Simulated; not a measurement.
input.yaml

```yaml
crystal:
  lattice:
    - [-2.0234884201, 2.4573854616, 1.8052181767]
    - [2.4573854616, -2.0234884201, 1.8052181767]
    - [4.191196823, 4.191196823, -1.0105349505]
  atoms:
    - { symbol: Yb, position: [0.0420734912, 0.9579265088, 0.0] }
    - { symbol: Yb, position: [0.7079265088, 0.2920734912, 0.5] }
hamiltonian:
  xc: pbesol
  pseudopotentials:
    kind: paw
    paw:
      Yb: "pseudopotentials/Yb.paw"
basis:
  ecutwfc: 420
  fft_grid_basis: typed
kpoints:
  mp_grid: { grid: [12, 12, 6], shift: [0, 0, 0] }
magnetization:
  spin_polarized: false
scf:
  occupations: { method: fermi_dirac, width: 0.1 }
  lower_state_search: "off"
output:
  stress: true
```

Terminal output

```
Warning: the record states the generating functional pbe (its physics header spells it `PBE`), which answers neither for hamiltonian.xc's functional nor for the pbesol family's — results may be inconsistent (PPs are generated against a specific XC)
band count auto-derived: 30 (N_el = 48.0; filled up to band 24; 29 by the electrons, moments and atoms)
Engine: dft, x86_64-unknown-linux-gnu
Pseudopotentials: kind: paw
Pseudopotential: Yb, paw, valence charge 24, recommended cutoff 420 eV (normal) 
Functional definition: PBEsol
  exchange = pbesol_x
  correlation = pbesol_c
Crystal: 2 atoms, lattice volume = 69.770 Å³
Basis set: ecut = 420 eV, 1353 PW (Γ)
Bands: 30, of which v1, the nominal top of the filled ones, is band 24 counted from 1 (23 counted from 0)
Symmetry: 4 space group operations
Space group: C2/c (ITA 15), of the structure as read, at distance tolerance 4.1e-5 Å
k-points: 242 of 864
Non-local potential: Yb, projectors of the file, l = 0: 3, l = 1: 2, l = 2: 2, l = 3: 3
PAW form: soft (Blöchl's): semilocal exchange-correlation on the pseudo side does not see the compensation charge
PAW frozen core: Yb, regenerated for the run's functional, and the local potential with it (the file was generated under x = pbe(κ = 0.804, μ = 0.2195149727645171), c = pbe(β = 0.06672455060314922))
PAW one-centre angular grid: Yb, 590 points (default); XC on 64 Gauss nodes
Initial density: superposition of atomic densities (neutral atoms: chi_scale 0, normalization atom), corrected by the library's trained network
Initial wavefunctions: pseudopotential atomic-orbital guess
Functional: x = pbesol(κ = 0.804, μ = 0.12345679012345678), c = pbesol(β = 0.046)
SCF iter   1: F=—  HF=-27353.070774 eV  |F-HF|=—  |Δ(HF+E_count)|=         —  Δρ=4.92e-3  dr2=1.61e-2  ethr=1.77e-3  ⟨swp⟩=5.5  Hψ=27875  notcnv=0
SCF iter   2: F=—  HF=-27353.061592 eV  |F-HF|=—  |Δ(HF+E_count)|=   9.18e-3  Δρ=3.16e-3  dr2=6.74e-3  ethr=3.36e-5  ⟨swp⟩=2.0  Hψ=15137  notcnv=0
SCF iter   3: F=—  HF=-27353.060316 eV  |F-HF|=—  |Δ(HF+E_count)|=   1.28e-3  Δρ=4.69e-4  dr2=1.46e-4  ethr=1.40e-5  ⟨swp⟩=1.0  Hψ=7396  notcnv=0
SCF iter   4: F=—  HF=-27353.060413 eV  |F-HF|=—  |Δ(HF+E_count)|=   9.74e-5  Δρ=2.42e-4  dr2=4.25e-5  ethr=3.04e-7  ⟨swp⟩=2.1  Hψ=12937  notcnv=0
SCF iter   5: F=—  HF=-27353.060397 eV  |F-HF|=—  |Δ(HF+E_count)|=   1.61e-5  Δρ=1.69e-4  dr2=2.55e-5  ethr=8.86e-8  ⟨swp⟩=2.0  Hψ=13150  notcnv=0
SCF iter   6: F=—  HF=-27353.060398 eV  |F-HF|=—  |Δ(HF+E_count)|=   1.47e-6  Δρ=5.96e-5  dr2=2.71e-6  ethr=5.31e-8  ⟨swp⟩=2.2  Hψ=12466  notcnv=0
SCF iter   7: F=—  HF=-27353.060398 eV  |F-HF|=—  |Δ(HF+E_count)|=   4.43e-7  Δρ=1.53e-5  dr2=1.36e-7  ethr=5.65e-9  ⟨swp⟩=2.5  Hψ=13189  notcnv=0
SCF iter   8: F=-27353.060397 eV  HF=-27353.060397 eV  |F-HF|=1.01e-7  |Δ(HF+E_count)|=   5.45e-7  Δρ=8.18e-6  dr2=2.79e-8  ethr=2.08e-10  ⟨swp⟩=5.9  Hψ=35011  notcnv=0
SCF 1 converged in 8 iterations: F = -27353.060397 eV  dr2 = 2.79e-8
SCF converged after 8 iterations
Free energy (F): -27353.060397 eV
Harris-Foulkes:  -27353.060397 eV  (|F-HF|=1.01e-7)
Internal energy: -27352.876531 eV  (E = F + TS)
E sigma→0 (E₀):  -27352.968464 eV
Entropy (-TS):   -0.183867 eV (-91.933 meV/atom)
Fermi energy:    10.879525 eV
--- Per-component energies (eV) ---
  E_band       = 5.667890
  E_kinetic    = 709.748897
  E_local      = -12451.663532  (includes V_loc(G=0)·N_el)
  E_nonlocal   = 1106.298108
  E_hartree    = 5406.875857
  E_xc         = -323.457637
  E_vxc        = -404.614754  (∫ρ·V_xc dr)
  E_paw        = -14471.589657  (= ΣΔE_a)
  E_vpaw       = 232.127554  (= ΣTr[D̂ρ^β])
  E_aug_tail   = 0.000005  (compensation charges beyond the density's cutoff)
  E_ewald      = -7331.346960
  E_core_change = 2.258388  (= ΣΔE_core)
  E_smearing   = -0.183867  (= −TS)
  E_closure    = 0.000000  (closes the sum)
  Σ components = -27353.060397   (vs F -27353.060397, Δ=0.00e0)
--- Stress (GPa, compression-positive) ---
       -1.374781      -0.020610       0.008878
       -0.020610      -1.374781       0.008878
        0.008878       0.008878      -1.359960
  P = ⅓ Tr σ = -1.3698 GPa (-13.698 kbar)
```

The PBEsol equation of state behind this (2 atoms in its input) took 4.3 s of wall time on 2 threads of AMD EPYC 9R45 (Zen 5). The host was shared, and the program was a development build.
